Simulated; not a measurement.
## An O vacancy in monoclinic HfO2, 95 atoms, charge +2 (first site at 0.464, 0.419, 0.580 in fractions of the cell)

All numbers come from an electronic-structure code (PAW, plane waves, no spin–orbit coupling) at the single k point (¼, ¼, ¼) without its symmetry partners. The atoms were relaxed with PBEsol in a fixed cell; other functionals are single points on those atoms unless said otherwise. The valence top and gap of the host come from its small cell on a dense mesh, with the band extrema sought between the mesh points, lined up by the mean potential, PBEsol gap 3.97 eV, HSE06 (atoms relaxed with HSE06) gap 5.67 eV. The charge correction uses an assumed dielectric constant of 18.

Relaxed structure:

```
Hf O
1.0
    10.19203    0.00000   -0.02812
     0.00000   10.35305    0.00000
    -1.73065    0.00000   10.39827
Hf O
32 63
Direct
  0.13741 0.02001 0.10385
  0.13566 0.01787 0.60215
  0.13541 0.52210 0.10097
  0.14044 0.52244 0.60542
  0.63846 0.02300 0.10347
  0.63791 0.02176 0.60243
  0.63817 0.51997 0.10478
  0.66009 0.53012 0.60778
  0.36038 0.26982 0.14602
  0.35147 0.25545 0.65522
  0.36145 0.77171 0.14435
  0.36275 0.76986 0.64559
  0.86172 0.26975 0.14560
  0.86308 0.27028 0.64497
  0.85956 0.77133 0.14583
  0.86474 0.77669 0.64753
  0.35547 0.48797 0.38226
  0.36088 0.47972 0.89623
  0.36168 0.97674 0.39554
  0.36245 0.97641 0.89711
  0.86508 0.47646 0.39381
  0.86168 0.47893 0.89743
  0.85857 0.97947 0.39378
  0.85928 0.97911 0.89642
  0.14062 0.22617 0.35342
  0.13426 0.22924 0.85717
  0.13539 0.73056 0.35293
  0.13897 0.72929 0.85347
  0.63692 0.22939 0.35405
  0.63871 0.23209 0.85152
  0.63723 0.72768 0.35474
  0.63799 0.72787 0.85560
  0.03728 0.16832 0.17258
  0.03699 0.16851 0.67064
  0.03325 0.66885 0.16976
  0.03741 0.66994 0.66885
  0.53384 0.16742 0.17280
  0.53434 0.17847 0.66147
  0.53110 0.66023 0.17816
  0.53315 0.65383 0.67492
  0.46614 0.41198 0.07490
  0.46660 0.91594 0.07708
  0.46519 0.91727 0.57976
  0.96329 0.41800 0.07891
  0.96693 0.41780 0.57881
  0.96242 0.91879 0.08009
  0.96228 0.92131 0.57791
  0.46461 0.33549 0.33359
  0.46960 0.34870 0.80906
  0.46316 0.82802 0.33002
  0.46647 0.83294 0.82678
  0.96901 0.33115 0.33021
  0.96120 0.32976 0.83038
  0.96180 0.83015 0.33047
  0.96627 0.83428 0.82903
  0.03472 0.08049 0.41845
  0.03328 0.08148 0.92176
  0.04102 0.57696 0.41957
  0.03497 0.58152 0.91889
  0.53510 0.07992 0.41926
  0.53142 0.08931 0.91892
  0.53494 0.57441 0.43506
  0.53282 0.58673 0.92675
  0.22182 0.37989 0.23943
  0.22033 0.37711 0.74207
  0.22390 0.87806 0.23925
  0.22522 0.87865 0.73958
  0.72619 0.37705 0.24047
  0.72430 0.38323 0.73804
  0.71990 0.87763 0.24053
  0.72325 0.87975 0.73980
  0.27531 0.12885 0.01004
  0.27304 0.12506 0.50960
  0.27579 0.62952 0.00854
  0.28005 0.62759 0.50786
  0.77533 0.12953 0.00890
  0.77575 0.13028 0.50881
  0.77519 0.62847 0.01026
  0.78158 0.63190 0.51097
  0.27699 0.12021 0.26067
  0.27528 0.12007 0.76099
  0.27271 0.62257 0.25489
  0.27679 0.62049 0.75896
  0.77551 0.12068 0.25865
  0.77242 0.12301 0.75901
  0.77513 0.61992 0.26152
  0.78139 0.62526 0.76094
  0.25890 0.37374 0.50094
  0.22335 0.37120 0.99061
  0.22314 0.86883 0.49023
  0.22384 0.87125 0.98963
  0.72366 0.37387 0.49119
  0.72249 0.37071 0.98882
  0.72218 0.87128 0.49040
  0.72187 0.87132 0.99011
```

Chemical potentials μ are those of reference phases of the elements at zero temperature by the same functional (the usual solids, diamond for C, grey Sn, and the molecules H2, N2, O2, F2, Cl2, Br2 and S8).

| functional | E(defect) − E(host) − Σ nμ + q·E_VBM (eV) | monopole (eV) | alignment (eV) | formation energy at E_F = VBM (eV) | moment (μB) | wall time, shared host |
| --- | --- | --- | --- | --- | --- | --- |
| PBEsol | 0.68 | 0.44 | -0.17 | 0.95 | 0 (no spin) | 10 s on NVIDIA GB300 (relaxation) |

Problem. Estimate the formation energy and moment that HSE06 (atoms relaxed with HSE06) gives on these atoms.

Solution. -1.14 eV at E_F = VBM (-1.42 eV before the monopole term 0.44 eV and the alignment -0.16 eV), moment 0 (no spin).

HSE06 (atoms relaxed with HSE06) one-electron levels near the gap (the ten most localised at most), from the host's valence top, not corrected for the charge's images:

| level (eV) | spin | filling | atoms sharing it | element of the atom with most weight |
| --- | --- | --- | --- | --- |
| -0.18 | both | 2.00 | 18.1 | O |
| -0.08 | both | 2.00 | 20.0 | O |
| 5.12 | both | 0.00 | 10.1 | Hf |
| 5.93 | both | 0.00 | 45.1 | spread |

All elements are taken at their own reference at once; growth conditions shift these energies, within the limits that competing phases set.

One k point and a cell of this size can leave errors of several tenths of an eV in such numbers.

Removing the two electrons that an oxygen vacancy would otherwise hold leaves an empty, Hf-centred level at 5.12 eV, high in the HSE06 gap. The relaxed coordinates show why it lies there: the three Hf ions around the vacancy move outward, no longer screened from each other by an anion or by trapped electrons, while a nearby oxide ion shifts towards the positively charged site. This weakens the overlap of the Hf 5d orbitals across the void and raises the level they form.

The formation energy at the valence top falls from 0.95 eV with PBEsol to -1.14 eV with HSE06, probably mainly because the hybrid lowers the O 2p valence edge, where the released electrons are placed. The negative value suggests that such vacancies would strongly compensate holes even under oxygen-rich conditions, though this preference weakens as the Fermi level rises. The empty level is not a charge-transition level: captured electrons would draw the Hf ions back and lower it, so trap depth requires the other charge states.
